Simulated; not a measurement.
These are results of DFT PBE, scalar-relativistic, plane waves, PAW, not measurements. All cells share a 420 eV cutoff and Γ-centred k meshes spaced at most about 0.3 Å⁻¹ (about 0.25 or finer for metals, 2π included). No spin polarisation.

Each guess is relaxed in cell and atoms at zero pressure, on a coarse mesh first where it starts far from rest and then on a converged one. The steps can't lower the symmetry of the start, but it can rise. Energies are static (0 K, no zero-point motion).

Two unrelaxed guesses for HfHF₃:

Guess 1.

```xyz
5
Lattice="3.9322 0.0000 0.0000 0.0000 3.9322 0.0000 0.0000 0.0000 4.0246" Properties=species:S:1:pos:R:3 pbc="T T T"
Hf    1.9661    1.9661    2.2497
H     0.0000    0.0000    0.0185
F     0.0000    0.0000    1.9278
F     1.9661    0.0000    3.8262
F     0.0000    1.9661    3.8262
```

Guess 2.

```xyz
5
Lattice="3.9246 0.0000 0.0000 0.0000 3.9246 0.0000 0.0000 0.0000 3.9246" Properties=species:S:1:pos:R:3 pbc="T T T"
Hf    1.9623    1.9623    1.9623
H     0.0000    0.0000    0.0000
F     0.0000    1.9623    1.9623
F     1.9623    0.0000    1.9623
F     1.9623    1.9623    0.0000
```

Problem. Where do they end, and which end is lower?

Solution. Guess 2 ends lower, by 210 meV/atom. Guess 1: P4mm at 12.4 Å³/atom → P4mm at 11.7 Å³/atom; Guess 2: Pm-3m at 12.1 Å³/atom → Pm-3m (cubic perovskite type) at 13.8 Å³/atom. Counting F or H atoms around Hf (for each partner element, those within 1.25 times its shortest distance or 1.15 times the sum of covalent radii, where it is the nearest in units of that sum or under 1.3), the end of guess 1 has Hf 4 and the end of guess 2 has Hf 6. End of guess 1. Conventional cell: a = 4.297 Å, c = 3.164 Å. Hf is surrounded by 4 F at 2.15 Å, 4 H at 3.13 Å and 2 Hf at 3.16 Å; H is surrounded by 1 F at 0.94 Å and 5 F at 2.23–2.26 Å; F on a site of symmetry 4mm has 1 H at 0.94 Å; 1 more site not described. End of guess 2. Conventional cell: a = 4.099 Å. Hf has 6 F at 2.05 Å; around H lie 12 F at 2.90 Å (long against covalent radii, as for large ions); F has 2 Hf at 2.05 Å, 4 H at 2.90 Å and 8 F at 2.90 Å.

Ends held by symmetry can be saddle points. These runs have no spin–orbit coupling, which can matter for Hf. H stands nearly free of neighbours here, and without spin polarisation the energy of such atoms comes out too high. With hydrogen, zero-point motion can shift such differences by 10 meV/atom or more.
